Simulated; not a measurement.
Level of theory: DFT PBE, scalar-relativistic, plane waves, PAW. Several structures of SrCl2 from a search were relaxed, and the powder pattern of one of them was computed from 10° to 70° in 2θ (λ = 1.5406 Å).

Cu Kα1 powder pattern (kinematic, no thermal factors).
```csv
2θ (°),relative intensity
21.85,74
36.06,100
42.56,39
51.92,16
56.98,16
58.60,1
64.83,32
69.31,12
```

**Question.** Which structure gives it?
A.

```
Sr Cl
1.0
     0.00000    3.51964    3.51964
     3.51964    0.00000    3.51964
     3.51964    3.51964    0.00000
Sr Cl
1 2
Direct
  0.50000 0.50000 0.50000
  0.25000 0.25000 0.25000
  0.75000 0.75000 0.75000
```

B.

```
Sr Cl
1.0
     4.45092    0.00000    0.00000
    -2.22546    3.85461    0.00000
     0.00000    0.00000    6.54094
Sr Cl
1 2
Direct
  0.00000 0.00000 0.50000
  0.66667 0.33333 0.71371
  0.33333 0.66667 0.28629
```

C.

```
Sr Cl
1.0
     6.75985    0.00000    0.00000
     0.00000    6.76467    0.00000
     0.00000    0.00000    4.49888
Sr Cl
2 4
Cartesian
  3.3799 3.3823 2.2494
  0.0000 0.0000 0.0000
  5.4150 1.2883 2.2494
  1.3448 5.4764 2.2494
  2.0351 2.0941 0.0000
  4.7247 4.6706 0.0000
```

D.

```
Sr Cl
1.0
    -2.84659    2.84659    7.06888
     2.84659   -2.84659    7.06888
     2.84659    2.84659   -7.06888
Sr Cl
2 4
Direct
  0.25000 0.75000 0.50000
  0.50000 0.50000 0.00000
  0.45708 0.95708 0.50000
  0.04292 0.54292 0.50000
  0.70708 0.70708 0.00000
  0.29292 0.29292 0.00000
```

**Answer.** A. Its strongest line, at 2θ = 36.06°, has d = λ/(2 sin θ) = 2.489 Å and is the (2 2 0) reflection of the conventional Fm-3m cell with a = 7.039 Å. The others have their strongest lines at 16.8° (I4_1/amd); 18.5° (Pnnm); 26.8° (P-3m1). In energy it is the lowest of those shown.

These are computed cells and needn't be stable.

Cost: 4 of the runs behind this (PBE cell relaxation; inputs of 3 to 6 atoms) needed 3.8 s to 2 min of wall time each, on one thread of Arm Neoverse V1. Launch command: `dft run input.yaml --threads 1 --pin off --max-ram 2560MiB --backend cpu --events-out ev --progress --plain --runs-dir out`. The hosts were shared, so the times are rough. The program was a development build.
